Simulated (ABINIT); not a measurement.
# RuN (Fm-3m) in ABINIT: reference runs

Aim: a first look at RuN with PBE, on the cell as given.

Everything below comes from runs of ABINIT 10.8.3 (patched build). Logs are shortened: lines on timing, memory, paths and dates and some standing lists are left out, and cuts for length are marked. The log counts tension as positive stress, the text compression.

**1. The structure**

Symmetry: Fm-3m, No. 225, cubic system. Conventional cell: a = 4.510 Å, b = 4.510 Å, c = 4.510 Å, α = 90.00°, β = 90.00°, γ = 90.00°. Ru (site symmetry m-3m) is surrounded by 6 N at 2.25 Å. N (site symmetry m-3m) has 6 Ru at 2.25 Å as nearest neighbours.

The cell comes from a database or a generator and needn't be the stable form of this composition.

**2. Single point, PBE**

Contents of run.abi:

```
pp_dirpath "./"
pseudos "Ru.GGA_PBE-JTH.xml, N.GGA_PBE-JTH.xml"

structure "poscar:POSCAR"
natom 2

ecut 26.0
pawecutdg 48.0
pawxcdev 0

kptopt 1
ngkpt 10 10 10
nshiftk 1
shiftk 0.0 0.0 0.0

ixc 11

nband 15
occopt 3
tsmear 0.05 eV

nstep 100
tolvrs 1.0e-9

iomode 3
prtwf 0
prteig 0
prtebands 0
prtden 1
prtvha 1
prtvclmb 1
prtpot 1
```

Contents of POSCAR:

```
RuN
1.0
    0.0000000000      2.2548348700      2.2548348700
    2.2548348700      0.0000000000      2.2548348700
    2.2548348700      2.2548348700      0.0000000000
Ru N
1 1
Direct
    0.5000000000      0.5000000000      0.5000000000  Ru
    0.0000000000      0.0000000000      0.0000000000  N
```

Potentials or basis: JTH PAW PBE v2.0.

Run with:

```sh
$ abinit run.abi > log 2>&1
```

run.abo:

```text
.Version 10.8.3 of ABINIT
 Symmetries : space group Fm -3 m (#225); Bravais cF (face-center cubic)
================================================================================
 Values of the parameters that define the memory need of the present run
     intxc =       0    ionmov =       0      iscf =      17    lmnmax =      18
     lnmax =       6     mgfft =      30  mpssoang =       3    mqgrid =    3001
     natom =       2  nloc_mem =       2    nspden =       1   nspinor =       1
    nsppol =       1      nsym =      48    n1xccc =       1    ntypat =       2
    occopt =       3   xclevel =       2
       mpw =         991          nfft =       27000          nkpt =          47
 PAW method is used; the additional fine FFT grid is defined by:
   mgfftf=        40    nfftf =     64000
================================================================================
================================================================================

--------------------------------------------------------------------------------
------------- Echo of variables that govern the present computation ------------
--------------------------------------------------------------------------------
 -outvars: echo values of preprocessed input variables --------
            acell      1.0000000000E+00  1.0000000000E+00  1.0000000000E+00 Bohr
              amu      1.01070000E+02  1.40067400E+01
             ecut      2.60000000E+01 Hartree
              ixc          11
         kptrlatt       10    0    0      0   10    0      0    0   10
          kptrlen      6.02599279E+01
            natom           2
            nband          15
            ngfft          30      30      30
          ngfftdg          40      40      40
             nkpt          47
            nstep         100
             nsym          48
           ntypat           2
           occopt           3
        pawecutdg      4.80000000E+01 Hartree
         pawxcdev           0
        prtebands           0
           prteig           0
           prtpot           1
         prtvclmb           1
           prtvha           1
            prtwf           0
            rprim      0.0000000000E+00  4.2610203634E+00  4.2610203634E+00
                       4.2610203634E+00  0.0000000000E+00  4.2610203634E+00
                       4.2610203634E+00  4.2610203634E+00  0.0000000000E+00
          spgroup         225
           tolvrs      1.00000000E-09
           tsmear      1.83746611E-03 Hartree
            typat      1  2
           useylm           1
           xangst      2.2548348700E+00  2.2548348700E+00  2.2548348700E+00
                       0.0000000000E+00  0.0000000000E+00  0.0000000000E+00
            xcart      4.2610203634E+00  4.2610203634E+00  4.2610203634E+00
                       0.0000000000E+00  0.0000000000E+00  0.0000000000E+00
             xred      5.0000000000E-01  5.0000000000E-01  5.0000000000E-01
                       0.0000000000E+00  0.0000000000E+00  0.0000000000E+00
            znucl       44.00000    7.00000

================================================================================

 chkinp: Checking input parameters for consistency.

================================================================================
== DATASET  1 ==================================================================

--- !DatasetInfo
iteration_state: {dtset: 1, }
dimensions: {natom: 2, nkpt: 47, mband: 15, nsppol: 1, nspinor: 1, nspden: 1, mpw: 991, }
cutoff_energies: {ecut:  26.0, pawecutdg:  48.0, }
electrons: {nelect:   2.10000000E+01, charge:   0.00000000E+00, occopt:   3.00000000E+00, tsmear:   1.83746611E-03, }
meta: {optdriver: 0, ionmov: 0, optcell: 0, iscf: 17, paral_kgb: 0, }
...

 Exchange-correlation functional for the present dataset will be:
  GGA: Perdew-Burke-Ernzerhof functional - ixc=11
  J.P.Perdew, K.Burke, M.Ernzerhof, PRL 77, 3865 (1996)

 Real(R)+Recip(G) space primitive vectors, cartesian coordinates (Bohr,Bohr^-1):
 R(1)=  0.0000000  4.2610204  4.2610204  G(1)= -0.1173428  0.1173428  0.1173428
 R(2)=  4.2610204  0.0000000  4.2610204  G(2)=  0.1173428 -0.1173428  0.1173428
 R(3)=  4.2610204  4.2610204  0.0000000  G(3)=  0.1173428  0.1173428 -0.1173428
 Unit cell volume ucvol=  1.5472868E+02 bohr^3
 Angles (23,13,12)=  6.00000000E+01  6.00000000E+01  6.00000000E+01 degrees

 Coarse grid specifications (used for wave-functions):

 getcut: wavevector=  0.0000  0.0000  0.0000  ngfft=  30  30  30
         ecut(hartree)=     26.000   => boxcut(ratio)=   2.17132

 Fine grid specifications (used for densities):

 getcut: wavevector=  0.0000  0.0000  0.0000  ngfft=  40  40  40
         ecut(hartree)=     48.000   => boxcut(ratio)=   2.12836

--- Pseudopotential description ------------------------------------------------
[... 42 lines left out ...]
 ETOT 15  -105.64484082348     2.359E-09 2.963E-04 6.008E-09
 ETOT 16  -105.64484082353    -4.991E-11 1.247E-04 4.943E-10

 At SCF step   16       nres2   =  4.94E-10 < tolvrs=  1.00E-09 =>converged.

 Cartesian components of stress tensor (hartree/bohr^3)
  sigma(1 1)=  1.05748769E-03  sigma(3 2)=  0.00000000E+00
  sigma(2 2)=  1.05748769E-03  sigma(3 1)=  0.00000000E+00
  sigma(3 3)=  1.05748769E-03  sigma(2 1)=  0.00000000E+00

--- !ResultsGS
iteration_state: {dtset: 1, }
comment   : Summary of ground state results
lattice_vectors:
- [  0.0000000,   4.2610204,   4.2610204, ]
- [  4.2610204,   0.0000000,   4.2610204, ]
- [  4.2610204,   4.2610204,   0.0000000, ]
lattice_lengths: [   6.02599,    6.02599,    6.02599, ]
lattice_angles: [ 60.000,  60.000,  60.000, ] # degrees, (23, 13, 12)
lattice_volume:   1.5472868E+02
convergence: {deltae: -4.991E-11, res2:  4.943E-10, residm:  1.247E-04, diffor: null, }
etotal    :  -1.05644841E+02
entropy   :   0.00000000E+00
fermie    :   3.97609086E-01
cartesian_stress_tensor: # hartree/bohr^3
- [  1.05748769E-03,   0.00000000E+00,   0.00000000E+00, ]
- [  0.00000000E+00,   1.05748769E-03,   0.00000000E+00, ]
- [  0.00000000E+00,   0.00000000E+00,   1.05748769E-03, ]
pressure_GPa:  -3.1112E+01
xred      :
- [  5.0000E-01,   5.0000E-01,   5.0000E-01, Ru]
- [  0.0000E+00,   0.0000E+00,   0.0000E+00,  N]
cartesian_forces: # hartree/bohr
- [ -0.00000000E+00,  -0.00000000E+00,  -0.00000000E+00, ]
- [ -0.00000000E+00,  -0.00000000E+00,  -0.00000000E+00, ]
force_length_stats: {min:   0.00000000E+00, max:   0.00000000E+00, mean:   0.00000000E+00, }
...

 Integrated electronic density in atomic spheres:
 ------------------------------------------------
 Atom  Sphere_radius  Integrated_density
    1        2.21047         13.54740043
    2        1.20497          2.46066919

================================================================================

 ----iterations are completed or convergence reached----

 Mean square residual over all n,k,spin=   28.929E-08; max=  12.472E-05
 reduced coordinates (array xred) for    2 atoms
       0.500000000000      0.500000000000      0.500000000000
       0.000000000000      0.000000000000      0.000000000000
 rms dE/dt=  0.0000E+00; max dE/dt=  0.0000E+00; dE/dt below (all hartree)
    1       0.000000000000      0.000000000000      0.000000000000
    2       0.000000000000      0.000000000000      0.000000000000

 cartesian coordinates (angstrom) at end:
    1      2.25483487000000     2.25483487000000     2.25483487000000
    2      0.00000000000000     0.00000000000000     0.00000000000000

 cartesian forces (hartree/bohr) at end:
    1     -0.00000000000000    -0.00000000000000    -0.00000000000000
    2     -0.00000000000000    -0.00000000000000    -0.00000000000000
 frms,max,avg= 0.0000000E+00 0.0000000E+00   0.000E+00  0.000E+00  0.000E+00 h/b

 cartesian forces (eV/Angstrom) at end:
    1     -0.00000000000000    -0.00000000000000    -0.00000000000000
    2     -0.00000000000000    -0.00000000000000    -0.00000000000000
 frms,max,avg= 0.0000000E+00 0.0000000E+00   0.000E+00  0.000E+00  0.000E+00 e/A
 length scales=  1.000000000000  1.000000000000  1.000000000000 bohr
              =  0.529177210544  0.529177210544  0.529177210544 angstroms
 Fermi (or HOMO) energy (hartree) =   0.39761   Average Vxc (hartree)=  -0.45532
 Eigenvalues (hartree) for nkpt=  47  k points:
 kpt#   1, nband= 15, wtk=  0.00100, kpt=  0.0000  0.0000  0.0000 (reduced coord)
  -2.28845   -1.18246   -1.18246   -1.18246   -0.19868    0.30713    0.30713    0.30713
   0.32454    0.32454    0.32454    0.33676    0.33676    0.51143    0.86462
      occupation numbers for kpt#   1
   2.00000    2.00000    2.00000    2.00000    2.00000    2.00000    2.00000    2.00000
   2.00000    2.00000    2.00000    2.00000    2.00000    0.00000    0.00000
 prteigrs : prtvol=0 or 1, do not print more k-points.

--- !EnergyTerms
iteration_state     : {dtset: 1, }
comment             : Components of total free energy in Hartree
kinetic             :  1.72043351338681E+01
hartree             :  1.81343805888848E+01
xc                  : -6.43813882560543E+00
Ewald energy        : -8.58188520377277E+01
psp_core            :  4.78449892827795E+00
local_psp           : -6.12484063041479E+01
PAW spherical_terms :  7.73884701134720E+00
internal            : -1.05643335505103E+02
'-kT*entropy'       : -1.50141192007129E-03
total_energy        : -1.05644836917023E+02
total_energy_eV     : -2.87474246224279E+03
...

--- !EnergyTermsDC
iteration_state     : {dtset: 1, }
comment             : '"Double-counting" decomposition of free energy'
band_energy         : -8.97988339164903E+00
Ewald energy        : -8.58188520377277E+01
psp_core            :  4.78449892827795E+00
xc_dc               : -1.65143879671890E+01
PAW spherical_terms :  8.85285056673672E-01
internal            : -1.05643339411614E+02
'-kT*entropy'       : -1.50141192007129E-03
total_energy_dc     : -1.05644840823534E+02
total_energy_dc_eV  : -2.87474256854437E+03
...

--- !EnergyTermsWithPAWCore
iteration_state     : {dtset: 1, }
comment             : 'Components of total free energy, including PAW core contributions'
Total energy        : -4.58577348996070E+03
Total energy DC     : -4.58577349386721E+03
Total energy (eV)   : -1.24785253671901E+05
Total energy DC (eV): -1.24785253778203E+05
...

 Cartesian components of stress tensor (hartree/bohr^3)
  sigma(1 1)=  1.05748769E-03  sigma(3 2)=  0.00000000E+00
  sigma(2 2)=  1.05748769E-03  sigma(3 1)=  0.00000000E+00
  sigma(3 3)=  1.05748769E-03  sigma(2 1)=  0.00000000E+00

-Cartesian components of stress tensor (GPa)         [Pressure= -3.1112E+01 GPa]
- sigma(1 1)=  3.11123619E+01  sigma(3 2)=  0.00000000E+00
- sigma(2 2)=  3.11123619E+01  sigma(3 1)=  0.00000000E+00
- sigma(3 3)=  3.11123619E+01  sigma(2 1)=  0.00000000E+00

== END DATASET(S) ==============================================================
================================================================================

 -outvars: echo values of variables after computation  --------
            acell      1.0000000000E+00  1.0000000000E+00  1.0000000000E+00 Bohr
           etotal     -1.0564484082E+02
            fcart     -0.0000000000E+00 -0.0000000000E+00 -0.0000000000E+00
                      -0.0000000000E+00 -0.0000000000E+00 -0.0000000000E+00
            rprim      0.0000000000E+00  4.2610203634E+00  4.2610203634E+00
                       4.2610203634E+00  0.0000000000E+00  4.2610203634E+00
                       4.2610203634E+00  4.2610203634E+00  0.0000000000E+00
           strten      1.0574876870E-03  1.0574876870E-03  1.0574876870E-03
                       0.0000000000E+00  0.0000000000E+00  0.0000000000E+00
           xangst      2.2548348700E+00  2.2548348700E+00  2.2548348700E+00
                       0.0000000000E+00  0.0000000000E+00  0.0000000000E+00
             xred      5.0000000000E-01  5.0000000000E-01  5.0000000000E-01
                       0.0000000000E+00  0.0000000000E+00  0.0000000000E+00
 Calculation completed.
```

Wall time 35 s (1 thread of Arm Neoverse V1, shared host); peak memory 0.13 GiB.

Results:

```
Free energy                                           : -2874.7426 eV
Pressure                                              : -31.1 GPa
Band gap on the k mesh                                : none (metal or under the smearing width)
Valence electrons inside the program's atomic spheres : Ru 13.55; N 2.46
```

Caveat: the pressure on the cell as given is tens of GPa.

**3. Single point, PBE**

Contents of run.py:

```python
import json, os
import numpy as np
from ase.units import GPa
from ase.calculators.abinit import Abinit, AbinitProfile
from ase.io import read

atoms = read('RuN.cif')

profile = AbinitProfile(command='abinit', pp_paths=[os.path.abspath('pseudos')])
params = dict(
    pps='pawxml', xc='PBE',
    ecut=707.496,
    pawecutdg=1306.1465,
    pawxcdev=0,
    kptopt=1,
    ngkpt=[10, 10, 10],
    nshiftk=1,
    shiftk=[0.0, 0.0, 0.0],
    ixc=11,
    nband=15,
    occopt=3,
    tsmear=0.05,
    nstep=100,
    tolvrs=1e-09,
    prtwf=0,
    prtden=0,
)

atoms.calc = Abinit(profile=profile, directory='run', **params)
energy = atoms.get_potential_energy()
forces = atoms.get_forces()
stress = atoms.get_stress()
print(f'energy {energy:.6f} eV')
print('forces (eV/A)')
print(np.round(forces, 5))
print('stress (GPa, Voigt, tension positive)', np.round(stress / GPa, 4))
json.dump(dict(energy=energy, forces=forces.tolist(), stress=stress.tolist(), cell=atoms.cell.tolist(), frac=atoms.get_scaled_positions(wrap=False).tolist()), open('results.json', 'w'))
```

Contents of RuN.cif:

```cif
data_RuN
_cell_length_a 3.18881805
_cell_length_b 3.18881805
_cell_length_c 3.18881805
_cell_angle_alpha 60.00000000
_cell_angle_beta 60.00000000
_cell_angle_gamma 60.00000000
_space_group_name_H-M_alt 'P1'
_space_group_name_Hall 'P 1'
_space_group_IT_number 1
loop_
_space_group_symop_operation_xyz
'x,y,z'
loop_
_atom_site_label
_atom_site_type_symbol
_atom_site_symmetry_multiplicity
_atom_site_Wyckoff_symbol
_atom_site_fract_x
_atom_site_fract_y
_atom_site_fract_z
_atom_site_occupancy
Ru1 Ru 1 a 0.5000000000 0.5000000000 0.5000000000 1
N1 N 1 a 0.0000000000 0.0000000000 0.0000000000 1
```

Potentials or basis: JTH PAW PBE v2.0.

Run with:

```sh
$ python run.py
```

Wall time 35 s (1 thread of Arm Neoverse V1, shared host); peak memory 0.12 GiB.

The run converged. Its results:

* Free energy: -2874.7426 eV
* Pressure: -31.1 GPa
* Band gap on the k mesh: none (metal or under the smearing width)
* Valence electrons inside the program's atomic spheres: Ru 13.55; N 2.46

Levels at points of the mesh, in eV from the Fermi level:
```
           k point  band 7  band 8  band 9  band 10  band 11  band 12  band 13  band 14
(0.00, 0.00, 0.00)   -2.46   -2.46   -1.99    -1.99    -1.99    -1.66    -1.66     3.10
(0.50, 0.00, 0.00)   -5.77   -5.77   -0.65    -0.65     0.31     3.84     3.84     5.48
(0.50, 0.50, 0.00)   -4.15   -3.03   -3.03    -0.78    -0.06    -0.06     0.92     7.27
```

Caveat: the pressure on the cell as given is tens of GPa.
